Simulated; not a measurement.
An input (plane waves, PAW) for NaFeO2-type TlBiS2 that has something wrong with it:

```yaml
crystal:
  lattice:
    - [2.078416403731, 1.199974270182, 7.4488973107]
    - [-2.078416403731, 1.199974270182, 7.4488973107]
    - [0.0, -2.399948540364, 7.4488973107]
  atoms:
    - { symbol: Tl, position: [0.5, 0.5, 0.5] }
    - { symbol: Bi, position: [0.0, 0.0, 0.0] }
    - { symbol: S, position: [0.2631924511, 0.2631924511, 0.2631924511] }
    - { symbol: S, position: [0.7368075489, 0.7368075489, 0.7368075489] }
basis:
  ecutwfc: 420
  ecutrho_ratio: 4
kpoints:
  mp_grid: { grid: [10, 10, 10] }
hamiltonian:
  xc: pbe
scf:
  occupations: { method: gaussian, width: 0.05 }
  max_iter: 60
output:
  forces: true
  stress: true
total_charge: 6
```

Launched as:
```sh
dft run input.yaml --threads 2 --pin off --max-ram 2662MiB --backend cpu --events-out ev --progress --plain --runs-dir out
```

**Question.** What is wrong with it?

**Answer.** A charge that the system can't hold. Against the sound input: total_charge: 6 (the cap on iterations is only a precaution).

What the program printed:

SCF trace (energy estimate counted from the last row):
```tsv
iteration	ΔE (eV)	density residual (eV)
1	-42.250	1.21e2
2	-5.243	9.11e0
3	-1.109	2.42e0
4	0.064	1.17e-1
5	0.020	1.93e-2
6	4.1e-03	2.48e-3
7	3.5e-04	4.64e-4
8	-4.3e-05	5.69e-5
9	7.0e-06	6.01e-6
10	1.0e-06	1.26e-7
11	0.000	9.51e-9
```

```
SCF 1 converged in 11 iterations: F = -25679.209160 eV  dr2 = 9.51e-9
SCF converged after 11 iterations
Free energy (F): -25679.209160 eV
E sigma→0 (E₀):  -25679.205540 eV
Entropy (-TS):   -0.007241 eV (-1.810 meV/atom)
Fermi energy:    4.041750 eV
--- Forces (eV/Å), atoms counted from 1 ---
  atom   1  Tl     0.00000000     0.00000000     0.00000000
  atom   2  Bi     0.00000000     0.00000000     0.00000000
  atom   3  S      0.00000000     0.00000000    -0.55482380
  atom   4  S      0.00000000     0.00000000     0.55482380
--- Stress (GPa, compression-positive) ---
        0.647542       0.000000       0.000000
        0.000000       0.647542       0.000000
        0.000000       0.000000      -1.438597
  P = ⅓ Tr σ = -0.0478 GPa (-0.478 kbar)
```

The run converged all the same, so nothing but a comparison shows the fault. The net charge is balanced by a uniform background. It ran for 18 s on 2 threads of Arm Neoverse N1, with other jobs on the host, peak memory 0.52 GiB. The run before the change (PBE, 420 eV, 10×10×10 mesh) gave:

| run | P (GPa) | gap on the mesh (eV) | cell moment (μB) | largest force component (eV/Å) |
| --- | --- | --- | --- | --- |
| sound | 0.0 | 0.50 | – | 0.001 |
| spoiled | 0.0 | metal | – | 0.555 |

The start was a prototype's sites filled with these elements; the Crystallography Open Database holds the compound in this structure.

Of that run: Semilocal functionals underestimate band gaps, commonly by a third or more.
